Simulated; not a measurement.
Computed with DFT PBE, scalar-relativistic, plane waves, PAW. Settings: cutoff 420 eV, Γ-centred meshes spaced at most about 0.3 Å⁻¹, and about 0.25 Å⁻¹ or finer for metals (2π included), Gaussian smearing. No spin polarisation.

Temperature and zero-point effects are left out.

Task: Order these relaxed structures of Ga₂AsP by energy, lowest first, with the energy over the lowest of them.
A. Space group P6/mmm (No. 191), hexagonal, a = 4.952 Å, c = 4.819 Å. Ga has 3 As at 2.86 Å and 3 Ga at 2.86 Å; P is surrounded by 2 As at 2.41 Å; around As lie 2 P at 2.41 Å and 6 Ga at 2.86 Å.
B. Space group R-3m (No. 166), trigonal, a = 3.686 Å, c = 18.737 Å. Ga has 3 P at 2.57 Å and 3 As at 2.71 Å; around P lie 6 Ga at 2.57 Å; As is surrounded by 6 Ga at 2.71 Å.

Result: B (0 meV/atom), A (598 meV/atom). Counting As or P atoms around Ga (for each partner element, those within 1.25 times its shortest distance or 1.15 times the sum of covalent radii, where it is the nearest in units of that sum or under 1.3; the shortest distance is added where it is long for a bond): B has Ga 6; A has Ga 3 from 2.9 Å. Both come from invented guesses. The lowest form computed isn't among them: it has P and As ordered on zinc blende sites, space group P-4m2 (No. 115), 22.2 Å³/atom and lies 0.35 eV/atom below the best shown.

Cells relaxed within their symmetry can be saddle points. Some types were kept out of the candidates beforehand, so the set may lack a known form.
